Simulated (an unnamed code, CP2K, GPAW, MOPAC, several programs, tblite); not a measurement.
## What each method gives for CaZn2P2 (CaAl2Si2 type)

CaZn2P2, CaAl2Si2 type, relaxed with r2SCAN in the unnamed code, was computed with several methods. It is trigonal, P-3m1 (No. 164); conventional cell a = 4.014 Å, c = 6.811 Å, 19.01 Å³ an atom. Around Ca lie 6 P at 2.93 Å; around Zn lie 4 P at 2.42–2.52 Å; around P lie 4 Zn at 2.42–2.52 Å and 3 Ca at 2.93 Å. The calculation is spin-unpolarised, and the structure need not be a phase that has been made.

```cif
data_structure
_symmetry_space_group_name_H-M 'P 1'
_symmetry_Int_Tables_number 1
_cell_length_a 4.0137
_cell_length_b 4.0137
_cell_length_c 6.8113
_cell_angle_alpha 90.000
_cell_angle_beta 90.000
_cell_angle_gamma 120.000
_cell_volume 95.03
loop_
_atom_site_label
_atom_site_type_symbol
_atom_site_fract_x
_atom_site_fract_y
_atom_site_fract_z
_atom_site_occupancy
Ca1 Ca 0.00000 0.00000 0.00000 1
Zn1 Zn 0.33333 0.66667 0.63314 1
Zn2 Zn 0.66667 0.33333 0.36686 1
P1 P 0.33333 0.66667 0.26342 1
P2 P 0.66667 0.33333 0.73658 1
```

Gaps and times are for a single point on this cell; volume and bulk modulus come from each method's own relaxation or energy curve at fixed shape, which is too stiff where a cell has free coordinates or axes. Times are rough, from shared hosts (Arm Neoverse V2), and each method has its own mesh and cell size. A dagger marks a closed or tiny gap in a crystal that DFT finds insulating: a failure of the method or a wrong SCF state. A double dagger marks a value from a curve with shape and coordinates held. A star marks a curve whose lowest point is an end point. PM6 (MOPAC), PM7 (MOPAC), GFN1-xTB (tblite), GFN2-xTB (tblite) treat a cluster of cells at its zone centre, which samples few k points: where these miss a band edge, the gap comes out too large for that reason alone. Gaps from k meshes are read at a limited set of points (mesh, symmetry points, PBE's band edges), so each method's own least gap may be somewhat smaller. xTB and the PM methods were fitted mostly to molecules, and can miss a solid's gap by electronvolts. Minimal bases can be far off for gaps. GLLB-SC's gap includes the derivative discontinuity. d marks a direct gap, i an indirect one (no mark: not told apart), a dash a value that wasn't computed or didn't pass its checks.

```tsv
method	kind	gap (eV)	own volume (Å³/atom)	bulk modulus (GPa)	atoms computed	processor time
light PBE (260 eV, its own mesh)	light plane-wave	0.86 i	–	–	5	1.9 s
GFN1-xTB (tblite)	tight binding	0.05†	–	–	90	–
PM7 (MOPAC)	semi-empirical	4.11	–	–	90	–
PM6 (MOPAC)	semi-empirical	5.89	–	–	90	–
GFN2-xTB (tblite)	tight binding	0.82	20.16‡	46‡	90	–
PBE	semilocal	0.84 i	19.35	71‡	5	11 s
PBE/SZV (CP2K)	small basis	1.76 d	21.25*‡	–	5	–
r2SCAN	semilocal	1.12 i	19.01	78‡	5	30 s
PBE/DZVP (CP2K)	small basis	0.84 i	19.64‡	70‡	5	–
GLLB-SC (GPAW)	model potential	1.63	–	–	5	–
```

Against r2SCAN (1.12 eV) and with closed or daggered gaps left aside, the nearest gap at the points sampled is that of light PBE (260 eV, its own mesh) (-0.26 eV) and the farthest that of PM6 (MOPAC) (+4.77 eV). r2SCAN is only a yardstick of convenience: semilocal gaps usually lie below measured ones, which GLLB-SC and hybrids aim to mend.

Volumes against r2SCAN's: PBE +1.8 %.
